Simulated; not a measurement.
# Relaxing Sr3Be

These are results of an electronic-structure code, DFT PBE, scalar-relativistic, plane waves, PAW, not measurements. Cutoff 420 eV, Γ-centred k mesh, Gaussian smearing, no spin polarisation in the final step.

Sr3Be was placed on the BiF3 (D0_3) structure type (Fm-3m, No. 225), with Be in place of Bi, Sr in place of F, at a guessed volume.

```yaml
crystal:
  lattice:
    - [0.00000, 3.91862, 3.91862]
    - [3.91862, 0.00000, 3.91862]
    - [3.91862, 3.91862, 0.00000]
  atoms:
    - { symbol: Sr, position: [0.50000, 0.50000, 0.50000] }
    - { symbol: Sr, position: [0.25000, 0.25000, 0.25000] }
    - { symbol: Sr, position: [0.75000, 0.75000, 0.75000] }
    - { symbol: Be, position: [0.00000, 0.00000, 0.00000] }
```

Cell and atoms relax at zero pressure; the relaxation can't lower the symmetry of the start. After a coarse first stage the cell is made exact in the group found at 0.06 Å.

The zero of energy is the elements' standard structures at the same level; no fitted shifts are applied.

What does it relax into?

It keeps Fm-3m (No. 225). The result has the BiF3 (D0_3) structure. Conventional cell: a = 8.454 Å. Sr on Wyckoff site b (1 atom of the primitive cell) has 8 Sr at 3.66 Å and 6 Be at 4.23 Å; Sr on Wyckoff site c (2 atoms of the primitive cell) has 4 Be at 3.66 Å, 4 Sr at 3.66 Å and 6 Sr at 4.23 Å; Be has 8 Sr at 3.66 Å and 6 Sr at 4.23 Å.

```cif
data_structure
_symmetry_space_group_name_H-M 'Fm-3m'
_symmetry_Int_Tables_number 225
_cell_length_a 8.4545
_cell_length_b 8.4545
_cell_length_c 8.4545
_cell_angle_alpha 90.000
_cell_angle_beta 90.000
_cell_angle_gamma 90.000
_cell_volume 604.31
loop_
_atom_site_label
_atom_site_type_symbol
_atom_site_symmetry_multiplicity
_atom_site_Wyckoff_symbol
_atom_site_fract_x
_atom_site_fract_y
_atom_site_fract_z
_atom_site_occupancy
Sr1 Sr 4 b 0.50000 0.00000 0.00000 1
Sr2 Sr 8 c 0.25000 0.75000 0.75000 1
Be1 Be 4 a 0.00000 0.00000 0.00000 1
```

What are its volume, energy, density and gap?

The volume per atom is 37.77 Å³, the density is 2.99 g/cm³ and the energy over the elements is 0.52 eV/atom. The gap on the 10×10×10 mesh is 0 eV (a metal).

The final run used a 10×10×10 mesh on its 4-atom cell and 0.10 eV smearing. The k mesh leaves about 4 meV/atom of noise in metals. A structure relaxed within its symmetry needn't be a true minimum.

Cost: 3 runs of about 0.7 core-minutes in all, on Arm Neoverse V1 (shared hosts).